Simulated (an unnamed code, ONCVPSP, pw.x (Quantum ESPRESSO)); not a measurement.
**From atom to crystal: ONCV potential for Al**

aluminium (Al), optimised norm-conserving Vanderbilt (ONCV), made with ONCVPSP 4.0.1 (LDA (Perdew-Wang 92), scalar-relativistic). Core [Ne], reference 3s1.5 (charge +1.5). Waves: 3s: rc 1.90 bohr, ncon 4, nbas 7, qcut 3.5 1/bohr, 2 projectors, debl 1.4 Ha; p scattering state at 0.11 Ha: rc 1.95 bohr, ncon 5, nbas 8, qcut 4.4 1/bohr, 2 projectors, debl 1 Ha. Local part: polynomial inside 1.70 bohr (lpopt 5, dvloc0 0 Ha). Core correction: Teter function, parameters optimised by the program.

In the p channel the program set the typed energies aside and used 0.050, 1.050 Ha.

Crystal test: fcc Al in pw.x 7.5, no spin, 14³ k-points, Fermi–Dirac smearing 0.01 Ry, cutoffs 55/220 Ry. The reference is all-electron LAPW (unnamed code) with the same functional, mesh and smearing; V0 and B0 come from Birch–Murnaghan fits to the pressures at five volumes. Errors are pseudo minus all-electron; Δ is the rms difference of the E(V) curves that follow from these fits, minima aligned, over ±6 % about the mean V0. Mesh and smearing are coarse, so the numbers serve the comparison and aren't converged zero-temperature values; the lattice is a test structure that the element need not adopt.

All-electron: a0 = 3.983 Å (V0 = 15.80 Å³/atom), B0 = 82.8 GPa.

Problem. How far does the potential miss the all-electron equation of state?

Solution. mean pressure error (GPa): +3.74; a0 (Å): 4.042; a0 error (%): +1.48; B0 error (%): -7.5; Δ (meV/atom): 12.4. This is a poor potential for the solid.

```tsv
V (Å³/atom)	P all-electron (GPa)	P pseudo (GPa)
15.050	4.50	8.80
15.446	1.97	5.97
15.842	-0.23	3.49
16.238	-2.14	1.33
16.634	-3.79	-0.56
```

Problem. At the middle volume, how do free energy and pressure move when the wave cutoff is lowered (ecutrho kept at four times it)?

Solution.

| cutoff (Ry) | shift of F (meV/atom) | shift of P (GPa) |
| --- | --- | --- |
| 25 | +16.9 | +0.09 |
| 33 | +7.4 | +0.04 |
| 44 | +2.8 | +0.12 |

The run at the middle volume (104 k-points, 7 iterations) took about 6.3 s on one core of a shared host (Intel(R) Xeon(R) Platinum 8259CL CPU @ 2.50GHz, 96 threads, 755 GiB, load 26).
